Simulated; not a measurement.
# V started on a Na site in rocksalt NaF, 64 atoms, charge 0

All numbers come from an electronic-structure code (PAW, plane waves, no spin–orbit coupling) at the single k point (¼, ¼, ¼) without its symmetry partners. The atoms were relaxed with PBEsol in a fixed cell; other functionals are single points on those atoms unless said otherwise. The valence top and gap of the host come from its small cell on a dense mesh, with the band extrema sought between the mesh points, lined up by the mean potential, PBEsol gap 6.20 eV, r²SCAN gap 7.15 eV.

Relaxed structure:

```yaml
crystal:
  lattice:
    - [9.26000, 0.00000, 0.00000]
    - [0.00000, 9.26000, 0.00000]
    - [0.00000, 0.00000, 9.26000]
  atoms:
    - { symbol: F, position: [0.25101, 0.00055, 0.99942] }
    - { symbol: F, position: [0.25333, 0.00053, 0.49941] }
    - { symbol: F, position: [0.25331, 0.50054, 0.99940] }
    - { symbol: F, position: [0.27286, 0.50050, 0.49936] }
    - { symbol: F, position: [0.74947, 0.00052, 0.99939] }
    - { symbol: F, position: [0.74715, 0.00053, 0.49940] }
    - { symbol: F, position: [0.74718, 0.50053, 0.99941] }
    - { symbol: F, position: [0.72763, 0.50057, 0.49945] }
    - { symbol: F, position: [0.00026, 0.25131, 0.99942] }
    - { symbol: F, position: [0.00024, 0.25363, 0.49941] }
    - { symbol: F, position: [0.00023, 0.74976, 0.99939] }
    - { symbol: F, position: [0.00024, 0.74744, 0.49940] }
    - { symbol: F, position: [0.50025, 0.25360, 0.99938] }
    - { symbol: F, position: [0.50021, 0.27315, 0.49937] }
    - { symbol: F, position: [0.50024, 0.74747, 0.99943] }
    - { symbol: F, position: [0.50028, 0.72791, 0.49944] }
    - { symbol: F, position: [0.00026, 0.00055, 0.25020] }
    - { symbol: F, position: [0.00023, 0.00052, 0.74861] }
    - { symbol: F, position: [0.00025, 0.50054, 0.25252] }
    - { symbol: F, position: [0.00024, 0.50053, 0.74629] }
    - { symbol: F, position: [0.50025, 0.00052, 0.25252] }
    - { symbol: F, position: [0.50024, 0.00055, 0.74629] }
    - { symbol: F, position: [0.50022, 0.50051, 0.27213] }
    - { symbol: F, position: [0.50027, 0.50056, 0.72669] }
    - { symbol: F, position: [0.25113, 0.25141, 0.25030] }
    - { symbol: F, position: [0.25108, 0.25138, 0.74853] }
    - { symbol: F, position: [0.25108, 0.74969, 0.25028] }
    - { symbol: F, position: [0.25108, 0.74970, 0.74855] }
    - { symbol: F, position: [0.74941, 0.25137, 0.25026] }
    - { symbol: F, position: [0.74941, 0.25138, 0.74853] }
    - { symbol: F, position: [0.74941, 0.74969, 0.25028] }
    - { symbol: F, position: [0.74936, 0.74966, 0.74851] }
    - { symbol: Na, position: [0.00024, 0.00053, 0.99940] }
    - { symbol: Na, position: [0.00025, 0.00054, 0.49941] }
    - { symbol: Na, position: [0.00024, 0.50053, 0.99940] }
    - { symbol: Na, position: [0.00024, 0.50053, 0.49941] }
    - { symbol: Na, position: [0.50024, 0.00054, 0.99941] }
    - { symbol: Na, position: [0.50024, 0.00053, 0.49940] }
    - { symbol: Na, position: [0.50025, 0.50053, 0.99940] }
    - { symbol: Na, position: [0.24932, 0.24961, 0.99941] }
    - { symbol: Na, position: [0.24780, 0.24809, 0.49942] }
    - { symbol: Na, position: [0.24930, 0.75148, 0.99941] }
    - { symbol: Na, position: [0.24780, 0.75298, 0.49942] }
    - { symbol: Na, position: [0.75119, 0.24959, 0.99940] }
    - { symbol: Na, position: [0.75270, 0.24809, 0.49939] }
    - { symbol: Na, position: [0.75116, 0.75146, 0.99940] }
    - { symbol: Na, position: [0.75269, 0.75298, 0.49939] }
    - { symbol: Na, position: [0.24933, 0.00054, 0.24847] }
    - { symbol: Na, position: [0.24931, 0.00054, 0.75036] }
    - { symbol: Na, position: [0.24783, 0.50055, 0.24701] }
    - { symbol: Na, position: [0.24784, 0.50055, 0.75180] }
    - { symbol: Na, position: [0.75118, 0.00052, 0.24845] }
    - { symbol: Na, position: [0.75116, 0.00053, 0.75034] }
    - { symbol: Na, position: [0.75265, 0.50052, 0.24701] }
    - { symbol: Na, position: [0.75265, 0.50052, 0.75180] }
    - { symbol: Na, position: [0.00026, 0.24961, 0.24846] }
    - { symbol: Na, position: [0.00024, 0.24960, 0.75036] }
    - { symbol: Na, position: [0.00024, 0.75147, 0.24846] }
    - { symbol: Na, position: [0.00023, 0.75146, 0.75035] }
    - { symbol: Na, position: [0.50027, 0.24813, 0.24701] }
    - { symbol: Na, position: [0.50025, 0.24813, 0.75180] }
    - { symbol: Na, position: [0.50024, 0.75294, 0.24701] }
    - { symbol: Na, position: [0.50022, 0.75294, 0.75180] }
    - { symbol: V, position: [0.50024, 0.50053, 0.49941] }
```

Chemical potentials μ are those of reference phases of the elements at zero temperature by the same functional (the usual solids, diamond for C, grey Sn, and the molecules H2, N2, O2, F2, Cl2, Br2 and S8).

```csv
functional,E(defect) − E(host) − Σ nμ + q·E_VBM (eV),monopole (eV),alignment (eV),formation energy at E_F = VBM (eV),moment (μB),"wall time, shared host"
PBEsol,4.59,0.00,0.00,4.59,4.0,11 s on NVIDIA GB200 (relaxation)
r²SCAN,3.94,0.00,0.00,3.94,4.0,5.1 s on NVIDIA GB200
```

r²SCAN one-electron levels near the gap (the ten most localised at most), from the host's valence top:

| level (eV) | spin | filling | atoms sharing it | element of the atom with most weight |
| --- | --- | --- | --- | --- |
| 4.90 | up | 1.00 | 1.3 | V |
| 4.90 | up | 1.00 | 1.4 | V |
| 4.90 | up | 1.00 | 1.4 | V |
| 7.43 | up | 1.00 | 62.0 | spread |

All elements are taken at their own reference at once; growth conditions shift these energies, within the limits that competing phases set.

One k point and a cell of this size can leave errors of several tenths of an eV in such numbers.
